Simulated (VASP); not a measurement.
A run of VASP 6.6.1 is set up as follows.

INCAR

```
PREC = Accurate ; ENCUT = 520
EDIFF = 1E-7 ; ISMEAR = 0
SIGMA = 0.1 ; LREAL = F
LASPH = T ; NELM = 120
ALGO = Normal ; ISIF = 3
LWAVE = F ; LCHARG = F
GGA = PE ; IBRION = 2
NSW = 60 ; EDIFFG = -0.005
POTIM = 0.3 ; KPAR = 4
```

File KPOINTS:

```
Automatic mesh
0
Gamma
  8 5 5
```

The input POSCAR:

```
SiB                                     
1.0
    3.4467642090      0.0000000000     -0.0011719245
    0.0000000000      5.8010014702      0.0000000000
   -1.4457575436      0.0000000000      4.7151872424
  Si              B             
     4     4
Direct
     0.6809650683903545    0.4629208924207135    0.4288065355500916
     0.2405665341149233    0.4986210086780814    0.9193541315668222
     0.3190349316096455    0.9629208924207134    0.5711934644499084
     0.7594334658850768    0.9986210086780813    0.0806458684331779
     0.7799264537779215    0.1273471332706304    0.4902765931232105
     0.1447365804897287    0.1437940056305795    0.8790334536942112
     0.2200735462220786    0.6273471332706303    0.5097234068767896
     0.8552634195102713    0.6437940056305795    0.1209665463057890
```

Potentials or basis: VASP PAW PBE potentials, release 64 (Si, B).

Launch:

```console
$ cat potpaw_PBE.64/Si/POTCAR potpaw_PBE.64/B/POTCAR > POTCAR
$ mpirun -np 4 vasp_std > vasp.out
```

(1) What does it give for the band gap on the k mesh?

(2) Estimate the space group after relaxing (to 0.05 Å).

(3) Predict the relaxed cell.

(4) What does it give for the relaxed volume?

## Answers

(1) none (metal or under the smearing width).

(2) P2_1 (No. 4).

(3) a = 3.447 Å, b = 5.800 Å, c = 4.931 Å, α = 90.00°, β = 107.06°, γ = 90.00°.

(4) 11.78 Å³/atom.

Timing: the PBE cell relaxation behind this (8 atoms in its input) took 55 s on 4 MPI ranks of Intel Xeon Platinum 8488C (Sapphire Rapids). The host was shared, so the time is rough.
